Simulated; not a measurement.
Two free-standing sheets computed with an electronic-structure code: HgF2 (1T monolayer, relaxed with r2SCAN, a = 3.642 Å); SnF2 (2H monolayer, relaxed with r2SCAN, a = 3.599 Å). These are one-electron levels of isolated sheets against the vacuum level; interface dipoles and quasiparticle corrections are left out. No magnetic order and no zero-point or thermal terms; whether a cell exists isn't addressed.

| level | HgF2 valence top (eV) | HgF2 conduction bottom (eV) | SnF2 valence top (eV) | SnF2 conduction bottom (eV) |
| --- | --- | --- | --- | --- |
| PBE | -7.94 | -6.10 | -6.96 | -4.62 |
| r2SCAN | -8.34 | -6.01 | -7.14 | -4.61 |
| HSE06 | -9.28 | -5.66 | -7.66 | -4.51 |
| HSE06+SOC | -9.02 | -5.66 | -7.64 | -4.53 |
| PBE0 | -9.68 | -5.30 | -8.04 | -4.18 |

Q: Work out the band offsets of the pair with HSE06+SOC.

A: Valence offset: -7.64 − (-9.02) = 1.38 eV, with SnF2 on top. Conduction offset: |-5.66 − (-4.53)| = 1.13 eV, with HgF2 lower.

Q: Which type of alignment is that, and where do carriers collect?

A: Type II: holes collect in SnF2 and electrons in HgF2, across an interlayer gap of -5.66 − (-7.64) = 1.98 eV. All levels in the table give this type.

Q: What is the lattice mismatch?

A: (3.599 − 3.642)/3.642 = -1.2 %, small enough for a commensurate stack with little strain.

Q: Do the edges of SnF2 straddle the water redox levels at pH 0, −4.44 and −5.67 eV?

A: The conduction bottom, -4.53 eV, lies 0.09 eV below H⁺/H₂, and the valence top, -7.64 eV, 1.97 eV below O₂/H₂O: too close to call, since an edge lies within 0.15 eV of a redox level.

Only the levels marked +SOC include spin-orbit coupling.

The meshes of the hybrids are coarse, so their gaps aren't converged to the digits shown.

Timing: 14 timed runs behind this (inputs of 3 atoms) took 5.2 s to 2 min of wall time each (median 32 s), on 2 threads of AMD EPYC 7R13 (Zen 3), plus one NVIDIA H100 GPU for 10 of the runs. For example: PBE band structure (2 runs), 5.2 to 6.6 s each on 2 threads; PBE relaxation (2 runs), 28 s to 2 min each on one NVIDIA H100 GPU, with 2 threads. The times give a sense of scale, and aren't a controlled comparison. The hosts were shared, and the program was a development build.
